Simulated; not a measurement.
The calculation used DFT PBE, scalar-relativistic, plane waves, PAW. All cells share a 420 eV cutoff and Γ-centred k meshes spaced at most about 0.3 Å⁻¹ (about 0.25 or finer for metals, 2π included). No spin polarisation in the final relaxations.

Temperature and zero-point effects are left out.

Two relaxed structures of Mg5ZnTe6:

A.

Space group P-31m (No. 162). a = 7.309 Å, b = 7.309 Å, c = 6.828 Å, α = 90.00°, β = 90.00°, γ = 120.00°
```csv
atom,site,symmetry,x,y,z
Mg,1b,-3.m,0.0000,0.0000,0.5000
Mg,2d,3.2,0.6667,0.3333,0.5000
Mg,2c,3.2,0.6667,0.3333,0.0000
Zn,1a,-3.m,0.0000,0.0000,0.0000
Te,6k,..m,0.0000,0.3299,0.2469
```

B.

Space group C2 (No. 5). a = 7.241 Å, b = 4.333 Å, c = 20.586 Å, α = 90.00°, β = 94.44°, γ = 90.00°
| atom | site | symmetry | x | y | z |
| --- | --- | --- | --- | --- | --- |
| Mg | 4c | 1 | 0.0692 | 0.9807 | 0.3343 |
| Mg | 2a | 2 | 0.5000 | 0.4641 | 0.0000 |
| Mg | 4c | 1 | 0.0361 | 0.9652 | 0.1671 |
| Zn | 2b | 2 | 0.5000 | 0.7569 | 0.5000 |
| Te | 4c | 1 | 0.3873 | 0.9688 | 0.2506 |
| Te | 4c | 1 | 0.2684 | 0.0111 | 0.5834 |
| Te | 4c | 1 | 0.3158 | 0.9637 | 0.9164 |

Question: Which would you expect to be lower, and how large is the difference?

Answer: B is lower, by 21 meV/atom. A has Mg and Zn ordered on nickel arsenide sites, space group P-31m (No. 162), 26.3 Å³/atom and no gap on its mesh; B has Mg and Zn ordered on nickel arsenide sites, space group C2 (No. 5), 26.8 Å³/atom and a gap of 0.92 eV. Counting Te atoms around Mg and Zn (those within 1.25 times the shortest such distance or 1.15 times the sum of covalent radii), A has Mg 6, Zn 6 and B has Mg 6, Zn 4. In A, around Mg on a site of symmetry -3m lie 6 Te at 2.97 Å and 2 Zn at 3.41 Å; Zn is surrounded by 6 Te at 2.94 Å and 2 Mg at 3.41 Å; Te is surrounded by 1 Zn at 2.94 Å and 5 Mg at 2.97–3.00 Å; 2 more sites not described. In B, Mg on a site of symmetry 1 has 6 Te at 2.84–3.08 Å, 1 Mg at 3.43 Å and 1 Zn at 3.68 Å; Zn has 4 Te at 2.71–2.72 Å and 2 Mg at 3.68 Å; Te on its first site is surrounded by 6 Mg at 2.96–3.05 Å; 4 more sites not described. Both come from invented guesses.

These runs have no spin–orbit coupling, which can matter for Te. Kohn–Sham gaps at this level usually fall short of measured ones. The missing spin–orbit coupling can work the other way here. Cells relaxed within their symmetry can be saddle points.

B is favoured probably because it gives zinc a better environment, while magnesium remains six-coordinate in both cells. Zn²⁺, with its filled d shell, favours fairly covalent sp³ bonding to tellurium; the more ionic Mg²⁺ tolerates octahedral sites more readily. In B, zinc has slid along its twofold axis into a distorted tetrahedron, with four Te at 2.71–2.72 Å. In A, the inversion centre holds it amid six stretched contacts at 2.94 Å. The 21 meV/atom therefore can't be credited to cation order alone, and B is nickel arsenide-like only in part.

The gap probably follows the same change: shorter Zn–Te bonds push the empty, antibonding Zn s–Te p states upwards, whereas the long contacts in A leave them low. B's larger volume fits zinc's lower coordination and suggests that pressure would favour A. The comparison doesn't establish B as the ground state, since fully tetrahedral zinc blende or wurtzite orderings and separation into MgTe and ZnTe remain untested.

Of two of the runs behind this (PBE cell relaxation; inputs of 12 atoms), the shorter took 2 min of wall time and the longer 8.8 min, on one thread of Arm Neoverse V2. Launch command: `dft run input.yaml --threads 1 --pin off --max-ram 2560MiB --backend cpu --events-out ev --progress --plain --runs-dir out`. The hosts were shared, so the times are rough. The program was a development build.
